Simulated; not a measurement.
An input:

```yaml
crystal:
  lattice:
    - [2.3843321316, 0.0, 0.0]
    - [-1.1921660658, 2.064892197, 0.0]
    - [0.0, 0.0, 3.9076775197]
  atoms:
    - { symbol: Ni, position: [0.3333333333, 0.6666666667, 0.25], spin: 0.688 }
    - { symbol: Ni, position: [0.6666666667, 0.3333333333, 0.75], spin: 0.688 }
hamiltonian:
  xc: pbe
  pseudopotentials:
    kind: paw
    paw:
      Ni: "pseudopotentials/Ni.paw"
basis:
  ecutwfc: 420
  fft_grid_basis: typed
kpoints:
  mp_grid: { grid: [24, 24, 13], shift: [0, 0, 0] }
magnetization:
  spin_polarized: true
scf:
  occupations: { method: fermi_dirac, width: 0.05 }
output:
  stress: true
```

Terminal output

```
Engine: dft, x86_64-unknown-linux-gnu
Pseudopotentials: kind: paw
Pseudopotential: Ni, paw, valence charge 18, recommended cutoff 420 eV (normal) 
Functional definition: PBE
  parameter kappa = 0.804
  parameter beta = 0.06672455060314922
  exchange = pbe_x(kappa = kappa, mu = beta*pi^2/3)
  correlation = pbe_c(beta = beta)
Crystal: 2 atoms, lattice volume = 19.239 Å³
Basis set: ecut = 420 eV, 373 PW (Γ)
Bands: 23, of which v1, the nominal top of the filled ones, is band 18 counted from 1 (17 counted from 0)
Symmetry: 24 space group operations
Space group: P63/mmc (ITA 194), of the structure as read, at distance tolerance 2.7e-5 Å
Magnetic group: BNS 194.263 (UNI 1493), of the structure as read, at distance tolerance 2.7e-5 Å
k-points: 427 of 7488
Non-local potential: Ni, projectors of the file, l = 0: 3, l = 1: 2, l = 2: 3, l = 3: 1
PAW form: soft (Blöchl's): semilocal exchange-correlation on the pseudo side does not see the compensation charge
PAW one-centre angular grid: Ni, 590 points (default); XC on 64 Gauss nodes
Initial density: superposition of atomic densities (chi_scale 0.1, normalization cell)
Starting moments: Σ|m| = 1.376 μB on 2 of 2 sites
Initial wavefunctions: pseudopotential atomic-orbital guess
Functional: x = pbe(κ = 0.804, μ = 0.2195149727645171), c = pbe(β = 0.06672455060314922)
SCF iter   1: F=—  HF=-11677.324444 eV  |F-HF|=—  |Δ(HF+E_count)|=         —  Δρ=1.07e-1 (↑2.02e-2 ↓1.07e-1)  dr2=1.78e0  dr2_m=3.75e-1  M=1.665 μB ∫|m|=1.738 μB  β_m=0.30  ethr=3.10e-3  ⟨swp⟩=5.2  Hψ=73603  notcnv=0
Mixer restart at iter 1: flushing history
SCF iter   2: F=—  HF=-11677.011873 eV  |F-HF|=—  |Δ(HF+E_count)|=   3.13e-1  Δρ=2.69e-2 (↑2.69e-2 ↓2.08e-2)  dr2=2.94e-2  dr2_m=8.04e-2  M=1.508 μB ∫|m|=1.601 μB  β_m=0.32  ethr=3.10e-3  ⟨swp⟩=2.9  Hψ=37523  notcnv=0  defer=139
SCF iter   3: F=—  HF=-11677.835716 eV  |F-HF|=—  |Δ(HF+E_count)|=   8.24e-1  Δρ=2.01e-2 (↑2.01e-2 ↓6.72e-3)  dr2=3.88e-2  dr2_m=1.21e-2  M=1.418 μB ∫|m|=1.528 μB  β_m=0.50  ethr=8.16e-5  ⟨swp⟩=2.5  Hψ=35364  notcnv=0  defer=139
SCF iter   4: F=—  HF=-11678.824139 eV  |F-HF|=—  |Δ(HF+E_count)|=   9.88e-1  Δρ=2.01e-2 (↑1.33e-2 ↓2.01e-2)  dr2=1.14e-1  dr2_m=3.73e-3  M=1.309 μB ∫|m|=1.442 μB  β_m=0.28  ethr=8.16e-5  ⟨swp⟩=2.8  Hψ=39172  notcnv=0  defer=139
SCF iter   5: F=—  HF=-11678.897310 eV  |F-HF|=—  |Δ(HF+E_count)|=   7.32e-2  Δρ=2.84e-3 (↑1.73e-3 ↓2.84e-3)  dr2=5.14e-4  dr2_m=7.31e-4  M=1.322 μB ∫|m|=1.453 μB  β_m=0.53  ethr=8.16e-5  ⟨swp⟩=2.6  Hψ=37107  notcnv=0  defer=139
SCF iter   6: F=—  HF=-11679.145860 eV  |F-HF|=—  |Δ(HF+E_count)|=   2.49e-1  Δρ=4.48e-3 (↑1.16e-3 ↓4.48e-3)  dr2=1.96e-3  dr2_m=1.15e-3  M=1.239 μB ∫|m|=1.384 μB  β_m=0.77  ethr=1.43e-6  ⟨swp⟩=3.1  Hψ=47679  notcnv=0  defer=149
SCF iter   7: F=—  HF=-11679.156235 eV  |F-HF|=—  |Δ(HF+E_count)|=   1.04e-2  Δρ=4.35e-3 (↑9.96e-4 ↓4.35e-3)  dr2=2.77e-3  dr2_m=6.73e-4  M=1.226 μB ∫|m|=1.372 μB  β_m=0.88  ethr=1.43e-6  ⟨swp⟩=2.1  Hψ=28168  notcnv=0  defer=149
SCF iter   8: F=—  HF=-11679.158493 eV  |F-HF|=—  |Δ(HF+E_count)|=   2.26e-3  Δρ=6.15e-4 (↑1.24e-4 ↓6.15e-4)  dr2=3.55e-5  dr2_m=2.05e-5  M=1.218 μB ∫|m|=1.364 μB  β_m=0.87  ethr=1.43e-6  ⟨swp⟩=2.0  Hψ=36571  notcnv=0  defer=166
SCF iter   9: F=—  HF=-11679.158502 eV  |F-HF|=—  |Δ(HF+E_count)|=   8.99e-6  Δρ=4.11e-5 (↑3.87e-5 ↓4.11e-5)  dr2=6.71e-7  dr2_m=1.36e-8  M=1.217 μB ∫|m|=1.363 μB  β_m=0.88  ethr=9.86e-8  ⟨swp⟩=2.1  Hψ=29787  notcnv=0  defer=166
SCF iter  10: F=—  HF=-11679.158503 eV  |F-HF|=—  |Δ(HF+E_count)|=   6.97e-7  Δρ=1.16e-5 (↑7.23e-6 ↓1.16e-5)  dr2=3.74e-8  dr2_m=1.39e-9  M=1.217 μB ∫|m|=1.363 μB  β_m=0.94  ethr=1.86e-9  ⟨swp⟩=2.1  Hψ=32613  notcnv=0  defer=166
SCF iter  11: F=-11679.158503 eV  HF=-11679.158503 eV  |F-HF|=2.31e-9  |Δ(HF+E_count)|=   3.55e-8  Δρ=3.52e-6 (↑1.48e-6 ↓3.52e-6)  dr2=2.62e-9  dr2_m=2.44e-10  M=1.217 μB ∫|m|=1.363 μB  ethr=1.04e-10  ⟨swp⟩=2.9  Hψ=75967  notcnv=0
SCF 1 converged in 11 iterations: F = -11679.158503 eV  dr2 = 2.62e-9
SCF converged after 11 iterations
Magnetization: 1.2174 μB (18.6087 up, 17.3913 down)
Absolute magnetization: 1.3649 μB (∫|ρ↑−ρ↓|, with the PAW one-centre terms)
Spin contamination: 0.0100 ħ² per cell (⟨S²⟩ above its minimum at these occupations)
Per-site moments (μB) at R_I (Å): [(0.641020569340324, 0.9835370042790219), (0.6410205693403239, 0.9835370042790219)]
Free energy (F): -11679.158503 eV
Harris-Foulkes:  -11679.158503 eV  (|F-HF|=2.31e-9)
Internal energy: -11679.127509 eV  (E = F + TS)
E sigma→0 (E₀):  -11679.143006 eV
Entropy (-TS):   -0.030994 eV (-15.497 meV/atom)
Fermi energy:    21.204622 eV
--- Per-component energies (eV) ---
  E_band       = -470.717276
  E_kinetic    = 569.835723
  E_local      = -6464.672449  (includes V_loc(G=0)·N_el)
  E_nonlocal   = 1269.487907
  E_hartree    = 2711.583234
  E_xc         = -172.229579
  E_vxc        = -222.274494  (∫ρ·V_xc dr)
  E_paw        = -3257.332698  (= ΣΔE_a)
  E_vpaw       = -1046.256173  (= ΣTr[D̂ρ^β])
  E_aug_tail   = 0.001132  (compensation charges beyond the density's cutoff)
  E_ewald      = -6335.800779
  E_smearing   = -0.030994  (= −TS)
  E_closure    = -0.000000  (closes the sum)
  Σ components = -11679.158503   (vs F -11679.158503, Δ=0.00e0)
--- Stress (GPa, compression-positive) ---
       33.952763      -0.000000       0.000000
       -0.000000      33.952763       0.000000
        0.000000       0.000000      34.663203
  P = ⅓ Tr σ = 34.1896 GPa (341.896 kbar)
```

Cost: the PBE equation of state behind this (2 atoms in its input) took 61 s (wall time) on one thread (processor not recorded). The program was a development build.
